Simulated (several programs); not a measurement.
**What each method gives for MoS2 (2H monolayer)**

A free-standing 2H monolayer of MoS2, relaxed with r2SCAN in the unnamed code, was computed with several methods. In-plane lattice: a = 3.184 Å, b = 3.184 Å, γ = 120.0°; thickness between the outer nuclei 3.10 Å. Mo is surrounded by 6 S at 2.41 Å; S is surrounded by 3 Mo at 2.41 Å. Calculated for a static, non-magnetic cell.

```xyz
3
Lattice="3.1839 0.0000 0.0000 -1.5919 2.7573 0.0000 0.0000 0.0000 30.5725" Properties=species:S:1:pos:R:3 pbc="T T F"
Mo    0.0000    1.8382    9.0000
S     1.5919    0.9191   10.5524
S     1.5919    0.9191    7.4476
```
The sheet repeats along a and b alone.

Gaps and times are for a single point on this cell. Times are rough, from shared hosts (AMD EPYC 7R13 Processor; Arm Neoverse V1; Arm Neoverse V2). PM6 (MOPAC), PM7 (MOPAC), GFN1-xTB (tblite), GFN2-xTB (tblite) treat a cluster of cells at its zone centre, which samples few k points: where these miss a band edge, the gap comes out too large for that reason alone. Gaps from k meshes are read at a limited set of points (mesh, symmetry points, PBE's band edges), so each method's own least gap may be somewhat smaller. Force fields have no electrons; where one was fitted to this phase, its volume and modulus reflect the fit. xTB and the PM methods were fitted mostly to molecules, and can miss a solid's gap by electronvolts. Minimal bases can be far off for gaps. Times of the plane-wave ladder aren't listed, since it ran on unlike processors and cards. GLLB-SC's gap includes the derivative discontinuity. d marks a direct gap, i an indirect one (no mark: not told apart), a dash a value that wasn't computed or didn't pass its checks.

| method | kind | gap (eV) | atoms computed | processor time |
| --- | --- | --- | --- | --- |
| MoS.rebomos (LAMMPS) | force field | – | 3 | – |
| GFN1-xTB (tblite) | tight binding | 1.61 | cluster | – |
| GFN2-xTB (tblite) | tight binding | 1.82 | cluster | – |
| light PBE (260 eV and a coarse mesh) | light plane-wave | 1.59 i | 3 | 3.2 s |
| LDA | semilocal | 1.59 i | 3 | – |
| PM7 (MOPAC) | semi-empirical | 4.18 | cluster | – |
| PBE | semilocal | 1.59 i | 3 | – |
| PBE/single zeta (GPAW) | small basis | 1.13 i | 3 | – |
| PM6 (MOPAC) | semi-empirical | 3.80 | cluster | – |
| r2SCAN | semilocal | 1.67 i | 3 | – |
| GLLB-SC (GPAW) | model potential | 2.21 | 3 | – |
| PBE+SOC | semilocal | 1.58 d | 3 | – |
| Hartree-Fock | exact exchange | 5.54 d | 3 | – |
| PBE0 | hybrid | 2.78 d | 3 | – |
| HSE06 | hybrid | 2.11 i | 3 | – |
| r2SCAN0 | hybrid | 2.84 d | 3 | – |
| HSE06+SOC | hybrid | 2.01 d | 3 | – |

Against HSE06 (2.11 eV) and with closed or daggered gaps left aside, the nearest gap at the points sampled is that of HSE06+SOC (-0.10 eV) and the farthest that of Hartree-Fock (+3.43 eV). HSE06 is only a yardstick of convenience, and nearness to it can be luck.

Only the rows marked +SOC include spin-orbit coupling.
